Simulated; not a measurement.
## Trial structures of SbSeBr₃: starts and ends

Theory: DFT PBE, scalar-relativistic, plane waves, PAW. Settings: cutoff 420 eV, Γ-centred meshes spaced at most about 0.3 Å⁻¹, and about 0.25 Å⁻¹ or finer for metals (2π included), Gaussian smearing. No spin polarisation in the final relaxations.

Each guess was relaxed in cell and atoms at zero pressure, within the symmetry of its start. These are static total energies at zero pressure. Coordination counts Br atoms around Sb and Se (those within 1.25 times the shortest such distance or 1.15 times the sum of covalent radii; the shortest distance is added where it is long for a bond).

| guess | made from | start group | V start (Å³/atom) | end group | V end (Å³/atom) | coordination at the end | gap on mesh (eV) | E over the lowest end (meV/atom) |
| --- | --- | --- | --- | --- | --- | --- | --- | --- |
| 1 | random cell | I-4m2 | 31.3 | I-4m2 | 31.2 | Sb 4 from 3.1 Å, Se 2 | 0 | 693 |
| 2 | MnTlF3 type | R3m | 30.6 | R3m | 62.4 | Sb 3, Se 3 from 3.1 Å | 0.13 | 0 |
| 3 | K3BrO type | Pm-3m | 29.6 | Pm-3m (cubic perovskite) | 34.7 | Sb 6, Se 12 from 3.9 Å | 0 | 486 |
| 4 | random cell | Cmmm | 30.8 | Cmmm | 44.3 | Sb 4 from 3.8 Å, Se 2 | 0 | 572 |
| 5 | Ca3AuN type | Pm-3m | 35.7 | ? | ? | ? | ? | ? |
| 6 | random cell | P-6m2 | 37.2 | P-6m2 | 32.0 | Sb 2 from 3.5 Å, Se 2 from 3.5 Å | 0 | 672 |

Guess 5 as it starts:

Space group Pm-3m (No. 221). a = 5.632 Å, b = 5.632 Å, c = 5.632 Å, α = 90.00°, β = 90.00°, γ = 90.00°
```tsv
atom	site	symmetry	x	y	z
Sb	1a	m-3m	0.0000	0.0000	0.0000
Se	1b	m-3m	0.5000	0.5000	0.5000
Br	3c	4/mm.m	0.5000	0.0000	0.5000
```

Question: Fill in the missing row: what does this guess relax into, and where does it rank?

Answer: It ends in the cubic perovskite type, space group Pm-3m (No. 221), with a = 5.363 Å, 30.8 Å³/atom and no gap. It lies 0.63 eV/atom over the lowest end, above guess 4 and below guess 6. The shortest distance is 2.68 Å (Se–Br) in this end and 2.48 Å (Sb–Se) in the lowest (guess 2).

```yaml
crystal:
  lattice:
    - [5.36280, 0.00000, 0.00000]
    - [0.00000, 5.36280, 0.00000]
    - [0.00000, 0.00000, 5.36280]
  atoms:
    - { symbol: Sb, position: [0.00000, 0.00000, 0.00000] }
    - { symbol: Se, position: [0.50000, 0.50000, 0.50000] }
    - { symbol: Br, position: [0.50000, 0.00000, 0.50000] }
    - { symbol: Br, position: [0.00000, 0.50000, 0.50000] }
    - { symbol: Br, position: [0.50000, 0.50000, 0.00000] }
```

Formation energies are uncorrected and refer to the elements' standard structures at the same level. The references include crystalline Br.

Question: Is the lowest end bound against the elements?

Answer: Yes: its formation energy is −0.287 eV/atom. A negative formation energy is needed for stability but isn't enough: competing phases decide.

No dispersion correction is applied, so the spacing and binding between layers, chains or molecules are poorly described (Cmmm), and this can change margins and order among such cells. Spin–orbit coupling, which can matter for Sb, is left out. Kohn–Sham gaps at this level usually fall short of measured ones. The missing spin–orbit coupling can work the other way here. A magnetic state wasn't ruled out in cells without spin, among them Pm-3m at 34.7 Å³/atom, Cmmm, I-4m2. The reference forms of Br and Se are held partly by dispersion forces, which this level lacks. Cells relaxed within their symmetry can be saddle points. A lower structure may well exist outside this small set. Some structure types and database cells were kept out of the candidates from the start, so a known form may be missing.

Run times: 6 of the runs behind this (PBE cell relaxation; inputs of 5 atoms) took 20 s to 3.1 min of wall time each (median 74 s), on one thread of Arm Neoverse V2. Launch command: `dft run input.yaml --threads 1 --pin off --max-ram 2560MiB --backend cpu --events-out ev --progress --plain --runs-dir out`. The hosts were shared, so the times are rough. The program was a development build.
